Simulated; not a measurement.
Al and B on the sites of rock salt: ordering energies of Al5BN6

These are results of an electronic-structure code, DFT PBE, scalar-relativistic, plane waves, PAW, not measurements. All cells share a 420 eV cutoff and Γ-centred k meshes spaced at most about 0.3 Å⁻¹ (2π included). No spin polarisation.

These are static total energies at zero pressure. Each row is a relaxed arrangement of Al and B on shared sites of the rock salt type. The column n gives the unlike atoms among the 12 nearest shared sites, averaged over those sites; energies count from the lowest row.

| row | space group | source | atoms | n (of 12) | V (Å³/atom) | gap on mesh (eV) | ΔE (meV/atom) |
| --- | --- | --- | --- | --- | --- | --- | --- |
| 1 | P-3m1 (No. 164) | invented | 12 | 2.00 | 7.93 | 2.75 | 1.3 |
| 2 | P4/mmm (No. 123) | invented | 12 | 2.67 | 8.03 | 2.49 | 0.0 |
| 3 | Pmmm (No. 47) | invented | 12 | 3.33 | 7.98 | 2.16 | ? |

The cell of row 3:

```cif
data_structure
_symmetry_space_group_name_H-M 'P 1'
_symmetry_Int_Tables_number 1
_cell_length_a 2.8058
_cell_length_b 4.0414
_cell_length_c 8.4472
_cell_angle_alpha 90.000
_cell_angle_beta 90.000
_cell_angle_gamma 90.000
_cell_volume 95.78
loop_
_atom_site_label
_atom_site_type_symbol
_atom_site_fract_x
_atom_site_fract_y
_atom_site_fract_z
_atom_site_occupancy
Al1 Al 0.00000 0.00000 0.82876 1
Al2 Al 0.50000 0.50000 0.00000 1
Al3 Al 0.00000 0.00000 0.17124 1
Al4 Al 0.50000 0.50000 0.34194 1
Al5 Al 0.50000 0.50000 0.65806 1
B1 B 0.00000 0.00000 0.50000 1
N1 N 0.00000 0.50000 0.16943 1
N2 N 0.50000 0.00000 0.35083 1
N3 N 0.00000 0.50000 0.50000 1
N4 N 0.50000 0.00000 0.64917 1
N5 N 0.00000 0.50000 0.83057 1
N6 N 0.50000 0.00000 0.00000 1
```

Q: Estimate the missing energy, and say where the row ranks.

A: 5.4 meV/atom, above row 1, the highest. The count n alone doesn't order these rows. Row 3: Al on a site of symmetry mm2 is surrounded by 6 N at 2.02–2.07 Å; Al on a site of symmetry mmm is surrounded by 6 N at 2.00–2.02 Å; around B lie 4 N at 1.89 Å and 2 N at 2.02 Å; N on a site of symmetry mm2 is surrounded by 6 Al at 2.00–2.02 Å; 4 more sites not described.

Kohn–Sham gaps at this level usually fall short of measured ones. The lowest form computed is outside the table: P-6m2, 99 meV/atom below the lowest row. Only small cells were tried; in real samples the shared sites are often disordered. Some candidate types were left out of the draw beforehand, so a known form may be missing.

Timing: 5 of the runs behind this (PBE cell relaxation; inputs of 12 atoms) took 28 s to 2 min of wall time each (median 62 s), on one thread of Intel Xeon Platinum 8259CL (Skylake/Cascade Lake). Launch command: `dft run input.yaml --threads 1 --pin off --max-ram 2560MiB --backend cpu --events-out ev --progress --plain --runs-dir out`. The hosts were shared with other jobs. The program was a development build.
